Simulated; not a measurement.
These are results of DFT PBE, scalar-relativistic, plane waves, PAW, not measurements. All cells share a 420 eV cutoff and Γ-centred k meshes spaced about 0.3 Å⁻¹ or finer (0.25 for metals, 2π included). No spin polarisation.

Temperature and zero-point effects are left out.

Compare these two cells of AuCl2F, each relaxed at this level.

1.

```
Au Cl F
1.0
     3.26246    0.00000    0.00000
     0.00000    4.21527    0.00000
     0.00000    0.00000    8.26863
Au Cl F
1 2 1
Direct
  0.00000 0.00000 0.50000
  0.00000 0.00000 0.22447
  0.00000 0.00000 0.77553
  0.00000 0.50000 0.50000
```

2.

```
Au Cl F
1.0
     4.90926    0.00000    0.00000
     0.00000    4.90926    0.00000
     0.00000    0.00000    4.23945
Au Cl F
1 2 1
Direct
  0.00000 0.00000 0.33785
  0.00000 0.50000 0.28920
  0.50000 0.00000 0.28920
  0.00000 0.00000 0.83467
```

Question: Which would you expect to be lower, and how large is the difference?

Answer: Cell 1 is lower, by 11 meV/atom. Cell 1 has space group Pmmm (No. 47), 28.4 Å³/atom and no gap on its mesh; cell 2 has space group P4mm (No. 99), 25.5 Å³/atom and no gap. Counting Cl or F atoms around Au (for each partner element, those within 1.25 times its shortest distance or 1.15 times the sum of covalent radii, where it is the nearest in units of that sum or under 1.3; a plus sign parts groups by distance over the sum of covalent radii), cell 1 has Au 2+2 and cell 2 has Au 6. In cell 1, Au has 2 F at 2.11 Å and 2 Cl at 2.28 Å; around Cl lies 1 Au at 2.28 Å; F has 2 Au at 2.11 Å. In cell 2, Au is surrounded by 2 F at 2.11–2.13 Å and 4 Cl at 2.46 Å; Cl is surrounded by 2 Au at 2.46 Å; around F lie 2 Au at 2.11–2.13 Å. Both come from trial cells of a structure search.

The k mesh leaves some 4 meV/atom of noise in the energy of each metallic cell. No dispersion correction is applied, so the spacing and binding between layers, chains or molecules are poorly described (Pmmm), and this can change margins and order among such cells. Spin–orbit coupling, which can matter for Au, is left out. A magnetic state wasn't ruled out in cells without spin, among them Pmmm. Trial moments fell under 0.15 μB along the way in Pmmm and P4mm; another start might hold them. With atoms moved at random, cell 2 ended within 5 meV/atom of its own energy, in a cell of lower symmetry. With atoms moved at random, cell 1 came back.

Wall time of the runs, where recorded: PBE single point (4 runs, 4 to 8 atoms), 12 to 25 s each on one thread; PBE phonon run, 91 s on 3 threads; PBE cell relaxation (2 runs, 4 to 8 atoms), 67 s to 2.6 min each on one thread. They ran on Intel Xeon 6975P-C (Granite Rapids). Launch command of the longest: `dft run input.yaml --threads 1 --pin off --max-ram 2560MiB --backend cpu --events-out ev --progress --plain --runs-dir out`. Each time covers all that its run computed. The hosts were shared with other jobs. The program was a development build.
